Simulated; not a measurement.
# Formation energy of YP (rocksalt structure)

The computed numbers are results of PBEsol, scalar-relativistic (no spin polarisation) in a plane-wave PAW code at 420 eV, 10×10×10 k-mesh, Gaussian smearing of 0.05 eV; PAW files: the program's generated set soft_2.

The start was a prototype's sites filled with these elements; the Crystallography Open Database holds the compound in this structure.

It takes space group Fm-3m (No. 225, cubic). The conventional cell has a = 5.604 Å, b = 5.604 Å, c = 5.604 Å, α = 90.00°, β = 90.00°, γ = 90.00°. Y (site symmetry m-3m) is surrounded by 6 P at 2.80 Å. Around P (site symmetry m-3m) lie 6 Y at 2.80 Å. (Shells end 15 % past the nearest neighbour.)

The elements were computed in their standard states with the same datasets, cutoff and functional. Absolute energies hang on the potentials; compare differences alone.

Energy of the relaxed cell (2 atoms, smearing extrapolated to zero): -4538.485 eV. Elements, in eV/atom: Y -3795.074, P -740.037.

Problem. What is the formation energy?

Solution. [-4538.485 − (1 × -3795.074 + 1 × -740.037)] / 2 = -1.69 eV/atom, or -163 kJ per mole of atoms.

The value is for 0 K, without zero-point energy. A negative value shows stability against the elements alone, not against other compounds or structures.

Formal charges Y³⁺, P³⁻ balance and leave closed shells on every ion, yet the run finds no gap: the anions' valence bands overlap the cations' empty bands by 1.0 eV on the mesh. A better functional would shrink the overlap, but with one this large it would likely leave a semimetal or metal.

The PBEsol single point behind this (2 atoms in its input) needed 3.5 s on 4 threads (processor not recorded). Command: `dft run input.yaml --threads 4 --pin off --max-ram 4096MiB --backend cpu --events-out ev --progress --plain --runs-dir out`. The program was a development build.
